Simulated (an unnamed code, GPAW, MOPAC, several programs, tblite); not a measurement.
**Many methods on one cell: GeCl2 (2H monolayer)**

GeCl2 (2H monolayer), relaxed with r2SCAN in the unnamed code, was computed with several methods. The sheet's in-plane cell has a = 3.741 Å, b = 3.741 Å (γ = 120.0°), and its outermost atoms lie 3.28 Å apart along the normal. Ge has 6 Cl at 2.71 Å; Cl has 3 Ge at 2.71 Å. The calculation is spin-unpolarised, and the structure need not be a phase that has been made.

```cif
data_structure
_symmetry_space_group_name_H-M 'P 1'
_symmetry_Int_Tables_number 1
_cell_length_a 3.7414
_cell_length_b 3.7414
_cell_length_c 29.4163
_cell_angle_alpha 90.000
_cell_angle_beta 90.000
_cell_angle_gamma 120.000
_cell_volume 356.61
loop_
_atom_site_label
_atom_site_type_symbol
_atom_site_fract_x
_atom_site_fract_y
_atom_site_fract_z
_atom_site_occupancy
Ge1 Ge 0.33333 0.66667 0.30595 1
Cl1 Cl 0.66667 0.33333 0.36177 1
Cl2 Cl 0.66667 0.33333 0.25014 1
```
Periodic in the plane only; c spans the vacuum.

Gaps and times are for a single point on this cell. Times are rough, from shared hosts (Arm Neoverse V2), and each method has its own mesh and cell size. PM6 (MOPAC), PM7 (MOPAC), GFN1-xTB (tblite), GFN2-xTB (tblite) treat a cluster of cells at its zone centre, which samples few k points: where these miss a band edge, the gap comes out too large for that reason alone. Gaps from k meshes are read at a limited set of points (mesh, symmetry points, PBE's band edges), so each method's own least gap may be somewhat smaller. xTB and the PM methods were fitted mostly to molecules, and can miss a solid's gap by electronvolts. Minimal bases can be far off for gaps. GLLB-SC's gap includes the derivative discontinuity. d marks a direct gap, i an indirect one (no mark: not told apart).

| method | kind | gap (eV) | atoms computed | processor time |
| --- | --- | --- | --- | --- |
| PM7 (MOPAC) | semi-empirical | 8.32 | 27 | – |
| GFN2-xTB (tblite) | tight binding | 3.99 | 27 | – |
| GFN1-xTB (tblite) | tight binding | 2.80 | 27 | – |
| PM6 (MOPAC) | semi-empirical | 8.08 | 27 | – |
| PBE/single zeta (GPAW) | small basis | 3.00 i | 3 | – |
| light PBE (260 eV and a coarse mesh) | light plane-wave | 2.90 i | 3 | 3.9 s |
| PBE | semilocal | 2.89 i | 3 | 14 s |
| r2SCAN | semilocal | 3.10 i | 3 | 34 s |
| GLLB-SC (GPAW) | model potential | 4.57 | 3 | – |

Against r2SCAN (3.10 eV) and with closed or daggered gaps left aside, the nearest gap at the points sampled is that of PBE/single zeta (GPAW) (-0.10 eV) and the farthest that of PM7 (MOPAC) (+5.22 eV). r2SCAN is only a yardstick of convenience: semilocal gaps usually lie below measured ones, which GLLB-SC and hybrids aim to mend.

The runs are scalar-relativistic, without spin-orbit coupling.
